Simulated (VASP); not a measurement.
# VASP 6.6.1 run: CdO

INCAR

```
LASPH = .TRUE.
LDAUU = 6.0 0
GGA = PE
LDAUTYPE = 2
LREAL = .FALSE.
NBANDS = 16
EDIFF = 1E-7
ENCUT = 520
PREC = Accurate
NELM = 120
LCHARG = .FALSE.
NSW = 0
LDAUL = 2 -1
ISMEAR = -1
LWAVE = .FALSE.
ISIF = 2
NELMDL = -12
LDAU = .TRUE.
LMAXMIX = 4
SIGMA = 0.02
LDAUJ = 0 0
IBRION = -1
```

KPOINTS

```
KPOINTS created by Atomic Simulation Environment
0
Gamma
8 8 8
0 0 0
```

POSCAR

```
Cd O
 1.0000000000000000
    -0.0000000000000000    2.5357177757246845    2.5357177757246845
     2.5357177757246845    0.0000000000000000    2.5357177757246845
     2.5357177757246845    2.5357177757246845    0.0000000000000000
 Cd  O
   1   1
Cartesian
  0.0000000000000000  0.0000000000000000 -0.0000000000000000
  1.2678588878623422  1.2678588878623422  1.2678588878623422
```

The recommended PBE PAW datasets give the neutral cell 18 valence electrons.

Command

```
mpirun -np 1 vasp_std
```

**Question.** Predict the outcome of this run.

**Answer.** It converged. Results: gap between bands v and c on the k mesh 0.22 eV; least direct gap on the k mesh 0.22 eV; pressure 0.9 GPa. Band v is the last that the valence electrons fill when counted band by band, and c is the next.

OSZICAR

```
N       E                     dE             d eps       ncg     rms          rms(c)
DAV:   1     0.111618065756E+03    0.11162E+03   -0.10426E+04  1016   0.112E+03
DAV:   2    -0.522968012939E+01   -0.11685E+03   -0.11022E+03  1064   0.272E+02
DAV:   3    -0.899497349182E+01   -0.37653E+01   -0.37600E+01  1096   0.570E+01
DAV:   4    -0.900666727056E+01   -0.11694E-01   -0.11694E-01  1160   0.320E+00
DAV:   5    -0.900671361289E+01   -0.46342E-04   -0.46342E-04  1104   0.170E-01
DAV:   6    -0.900671387942E+01   -0.26653E-06   -0.26652E-06  1160   0.127E-02
DAV:   7    -0.900671388099E+01   -0.15659E-08   -0.15960E-08   904   0.951E-04
DAV:   8    -0.900671388117E+01   -0.18531E-09   -0.12903E-09   864   0.267E-04
DAV:   9    -0.900671388116E+01    0.10914E-10   -0.20037E-10   792   0.104E-04
DAV:  10    -0.900671388119E+01   -0.30241E-10   -0.31686E-11   648   0.412E-05
DAV:  11    -0.900671388118E+01    0.81855E-11   -0.45787E-12   552   0.164E-05
DAV:  12    -0.900671388121E+01   -0.25693E-10    0.26072E-12   520   0.653E-06    0.140E+01
DAV:  13    -0.721101488466E+01    0.17957E+01   -0.64594E+00   984   0.320E+01    0.135E+01
DAV:  14    -0.714422435018E+01    0.66791E-01   -0.71161E-01   928   0.799E+00    0.667E+00
DAV:  15    -0.714249297996E+01    0.17314E-02   -0.11183E-01  1000   0.309E+00    0.169E+00
DAV:  16    -0.714256662255E+01   -0.73643E-04   -0.70072E-03  1072   0.855E-01    0.222E-01
DAV:  17    -0.714272194604E+01   -0.15532E-03   -0.13916E-03  1056   0.328E-01    0.115E-01
DAV:  18    -0.714282632086E+01   -0.10437E-03   -0.18812E-04  1064   0.114E-01    0.332E-02
DAV:  19    -0.714282586337E+01    0.45749E-06   -0.75697E-06  1032   0.319E-02    0.198E-02
DAV:  20    -0.714282648601E+01   -0.62264E-06   -0.33134E-06  1072   0.159E-02    0.144E-03
DAV:  21    -0.714282651127E+01   -0.25254E-07   -0.23383E-08   840   0.164E-03
   1 F= -.71428265E+01 E0= -.71428226E+01  d E =-.776922E-05
```

On sound settings PBE gives a gap of 0.00 eV on its mesh and a pressure of 5.0 GPa for the intended cell.

The VASP run behind this (2 atoms in its input) needed 19 s on one MPI rank of Intel Xeon Platinum 8488C. The host was shared with other jobs, which can slow a run.
